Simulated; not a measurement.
A trial cell of NdZrS2, before relaxation:

Space group R-3m:H (No. 166). a = 5.125 Å, b = 5.125 Å, c = 13.732 Å, α = 90.00°, β = 90.00°, γ = 120.00°
```json
{"atom": "Nd", "site": "3b", "symmetry": "-3m", "x": "0.6667", "y": "0.3333", "z": "0.8333"}
{"atom": "Zr", "site": "3a", "symmetry": "-3m", "x": "0.0000", "y": "0.0000", "z": "0.0000"}
{"atom": "S", "site": "6c", "symmetry": "3m", "x": "0.0000", "y": "0.0000", "z": "0.6715"}
```

Method: DFT PBE, scalar-relativistic, plane waves, PAW, and for the lanthanide a 4f-in-core norm-conserving potential. Cutoff 660 eV, Gaussian smearing, Γ-centred meshes. Cell and atoms relax first on a coarse mesh, the cell is then made exact in the group found at 0.06 to 0.08 Å, and last on a converged mesh; the steps can't lower the symmetry of their start. No spin polarisation.

A guess keeps its type if space group and coordination stay and the shape of the cell changes little (axis ratios within about 15 %, angles within 6°); the volume may change.

**Question.** Does this structure survive the relaxation?

**Answer.** It doesn't keep its type. The symmetry stays R-3m (No. 166). The volume per atom shrinks by 21.0 %, from 26.0 to 20.6 Å³. The shortest distance goes from 2.35 Å (Nd–S) to 2.64 Å (Zr–S). The ratio c/a of the conventional cell changes by a factor of 1.85. Counting neighbours within 15 % of an atom's shortest distance, the start has Nd 2, S 1, Zr 6 and the end Nd 6, S 6, Zr 6. In detail, at the end Nd is surrounded by 6 S at 2.84 Å, 6 Nd at 3.86 Å and 6 Zr at 3.89 Å; Zr is surrounded by 6 S at 2.64 Å, 6 Zr at 3.86 Å and 6 Nd at 3.89 Å; around S lie 3 Zr at 2.64 Å and 3 Nd at 2.84 Å.

```
Nd Zr S
1.0
     1.93139    1.11509    6.36549
    -1.93139    1.11509    6.36549
     0.00000   -2.23018    6.36549
Nd Zr S
1 1 2
Direct
  0.50000 0.50000 0.50000
  0.00000 0.00000 0.00000
  0.74110 0.74110 0.74110
  0.25890 0.25890 0.25890
```

The last run used a 12×12×12 mesh for its 4-atom cell and Gaussian smearing of 0.10 eV. An odd number of valence electrons (the lanthanide is held trivalent, its 4f shell in the core) allows no gap without spin; another valence of the lanthanide, a larger cell or a magnetic state could open one. Trial moments died out on the coarse mesh, so the last step has no spin; another magnetic start might hold. Symmetry constrained the relaxation, so the result can be a saddle point.

The lanthanide is trivalent by construction, without f bands, f moments or other valences.

Time and hardware: 4 of the runs behind this (inputs of 4 atoms; 1 unconverged or failed) lasted 25 s to 3.6 min of wall time each, on one thread of Arm Neoverse V1. For example: PBE single point, 25 s; PBE cell relaxation (2 runs), 35 s to 3.6 min each. Launch command: `dft run input.yaml --threads 1 --pin off --max-ram 2816MiB --backend cpu --events-out ev --progress --plain --runs-dir out`. The times give a sense of scale, and aren't a controlled comparison. The hosts were shared, so the times are rough. The program was a development build.
